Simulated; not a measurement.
Theory: DFT PBE, scalar-relativistic, plane waves, PAW. Settings: cutoff 420 eV, Γ-centred meshes spaced at most about 0.3 Å⁻¹, and about 0.25 Å⁻¹ or finer for metals (2π included), Gaussian smearing. No spin polarisation.

Each guess is relaxed in cell and atoms at zero pressure, on a coarse mesh first where it starts far from rest and then on a converged one. The steps can't lower the symmetry of the start, but it can rise. Energies are static (0 K, no zero-point motion).

Two unrelaxed guesses for Zr3SiF2:

Guess 1.

```xyz
12
Lattice="4.9838 0.0000 0.0000 -2.4919 4.3161 0.0000 0.0000 0.0000 8.2572" Properties=species:S:1:pos:R:3 pbc="T T T"
Zr    0.0000    1.4890    6.1929
Zr    1.2024    3.5716    6.1929
Zr   -1.2024    3.5716    6.1929
Zr    2.4919    2.8271    2.0643
Zr    1.2895    0.7445    2.0643
Zr    3.6943    0.7445    2.0643
Si    0.0000    0.0000    0.0000
Si    0.0000    0.0000    4.1286
F     2.4919    1.4387    7.7338
F     0.0000    2.8774    0.5234
F     0.0000    2.8774    3.6052
F     2.4919    1.4387    4.6520
```

Guess 2.

```xyz
6
Lattice="2.5940 1.4976 4.1526 -2.5940 1.4976 4.1526 0.0000 -2.9953 4.1526" Properties=species:S:1:pos:R:3 pbc="T T T"
Zr   -1.2970    0.7488    2.0763
Zr    1.2970    0.7488    2.0763
Zr    0.0000   -1.4976    2.0763
Si    0.0000    0.0000    0.0000
F     0.0000    0.0000    7.7801
F     0.0000    0.0000    4.6778
```

Question: Do they relax into the same structure? If not, which is lower?

Answer: No. Guess 1 ends lower, by 68 meV/atom. Guess 1: P6_3/mmc at 14.8 Å³/atom → P6_3/mmc at 22.9 Å³/atom; Guess 2: R-3m at 16.1 Å³/atom → R-3m at 22.7 Å³/atom. The shortest distance is 2.28 Å (Zr–F) in the end of guess 1 and 2.23 Å (Zr–F) in the end of guess 2. End of guess 1. Conventional cell: a = 6.383 Å, c = 7.785 Å. Around Zr lie 2 F at 2.28 Å, 2 Si at 2.64 Å and 2 Zr at 3.09 Å; Si is surrounded by 6 Zr at 2.64 Å; F is surrounded by 3 Zr at 2.28 Å and 1 F at 2.52 Å. End of guess 2. Conventional cell: a = 6.237 Å, c = 12.145 Å. Zr is surrounded by 2 F at 2.23 Å, 2 Si at 2.71 Å and 4 Zr at 3.12 Å; Si is surrounded by 6 Zr at 2.71 Å; around F lie 3 Zr at 2.23 Å.

Ends held by symmetry can be saddle points. Neither end is the lowest form computed: that has space group P-3m1 (No. 164) and lies 0.39 eV/atom below the better end. Some structure types and database cells were kept out of the candidates from the start, so a known form may be missing.
